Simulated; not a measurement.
# Y, omega (AlB2-type): geometry optimisation

These are results of DFT, BLYP, plane waves (420 eV) with PAW, scalar-relativistic, not measurements. (PAW data from PBE, frozen cores regenerated.)

k-point mesh 7×7×9, Fermi-Dirac smearing 0.1 eV, no spin polarisation. Cell and atoms relax.

Starting structure:

```
CELL_PARAMETERS angstrom
5.71390 0.00000 0.00000
-2.85695 4.94838 0.00000
0.00000 0.00000 3.50262
ATOMIC_POSITIONS crystal
Y 0.00000 0.00000 0.00000
Y 0.33333 0.66667 0.50000
Y 0.66667 0.33333 0.50000
```

Task: What cell does the relaxation end in?

Result: P6/mmm with a = 5.700 Å, c = 3.563 Å (c/a = 0.625); 33.42 Å³ per atom against 33.01 at the start (1.2 %).

Task: How much energy does the relaxation gain?

Result: 1.9 meV per atom.

Path of the relaxation (the plane waves are chosen anew near the end, which can shift the energy a little):

| step | E − E(final) (meV/atom) | V (Å³/atom) | P (GPa) | max force (eV/Å) |
| --- | --- | --- | --- | --- |
| 0 | 1.88 | 33.012 | 0.44 | 0.000 |
| 1 | 0.15 | 33.417 | 0.00 | 0.000 |
| 2 | 0.01 | 33.416 | 0.01 | 0.000 |
| 3 | 0.00 | 33.416 | 0.01 | 0.000 |

Timing: the BLYP relaxation behind this (3 atoms in its input) took 4.1 s on 2 threads of Intel Xeon 6975P-C (Granite Rapids). The host was shared with other jobs. The program was a development build.
